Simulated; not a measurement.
# Ionic part of the dielectric constant of GaO, mode by mode

All numbers below come from an electronic-structure code, DFT PBE, scalar-relativistic, plane waves, PAW. Cutoff 420 eV, 12×12×2 k-points (Γ-centred), fixed occupations. No spin polarisation. Phonons by linear response, acoustic sum rule imposed.

Symmetry: P6_3/mmc, No. 194, hexagonal system. The conventional cell has a = 3.105 Å, b = 3.105 Å, c = 13.915 Å, α = 90.00°, β = 90.00°, γ = 120.00°. Around Ga (site symmetry 3m) lie 3 O at 1.93 Å. Around O (site symmetry 3m) lie 3 Ga at 1.93 Å.

The cell was built by swapping an element in a database structure (itself possibly hypothetical) and relaxing; it need not be the stable form of this composition. The crystal is built of layers and no dispersion correction was added, so the binding between them is poorly described, and with it their spacing and whatever depends on it. The run warned that the force constants aren't converged on this k mesh, so the frequencies and all that is formed from them are rough.

The primitive cell has V = 116.15 Å³ and ε∞,xx = 5.296. Each polar mode adds Δε = (4.92064×10⁷/V)·S/ν² along x, with S its oscillator strength in e²/amu, ν in cm⁻¹ and V in Å³.

Q: From these modes, find each Δε and ε0,xx.
| ν (cm⁻¹) | S_xx (e²/amu) |
| --- | --- |
| 451.5 | 1.829 |

A:
```csv
ν (cm⁻¹),Δε
451.5,3.80
```

The sum is 3.801, so ε0,xx = 9.10; the run's tensor has 9.10.

Q: Where do the longitudinal modes lie for a wave vector along x?

A: At 592 cm⁻¹. The Lyddane–Sachs–Teller product Π(ν_LO/ν_TO)² = 1.72 matches ε0/ε∞ = 1.72.

The in-plane static response is shared between electrons and lattice, with the electronic part somewhat larger. The whole ionic share, 3.80, comes from a single polar vibration, doubly degenerate in the plane by hexagonal symmetry, in which Ga and O probably move largely against each other. The polarity of the Ga–O bond gives this motion a large dipole, while the light oxygen and the stiff bond keep its frequency high. Because the contribution falls with the square of the frequency, that stiffness limits the ionic gain despite the sizeable oscillator strength.

The same dipole drives the rise from 451.5 to 592 cm⁻¹: in the longitudinal mode the macroscopic field adds a restoring force, weakened by electronic screening. With only one polar mode, the Lyddane–Sachs–Teller relation follows from the same oscillator strength and ε∞, so the match confirms consistent arithmetic rather than accurate frequencies. Nothing here fixes the response along the layer normal, where different polar displacements act, so the dielectric anisotropy remains open.

Time and hardware: a run of the PBE phonon calculation behind this needed 6.8 min of wall time on 2 threads of Arm Neoverse V2, with a peak memory of 2.1 GiB. Launch command: `dft run input.yaml --threads 2 --pin off --max-ram 6144MiB --backend cpu --events-out ev --progress --plain --runs-dir out`. The host was shared, so the time is rough. The program was a development build.
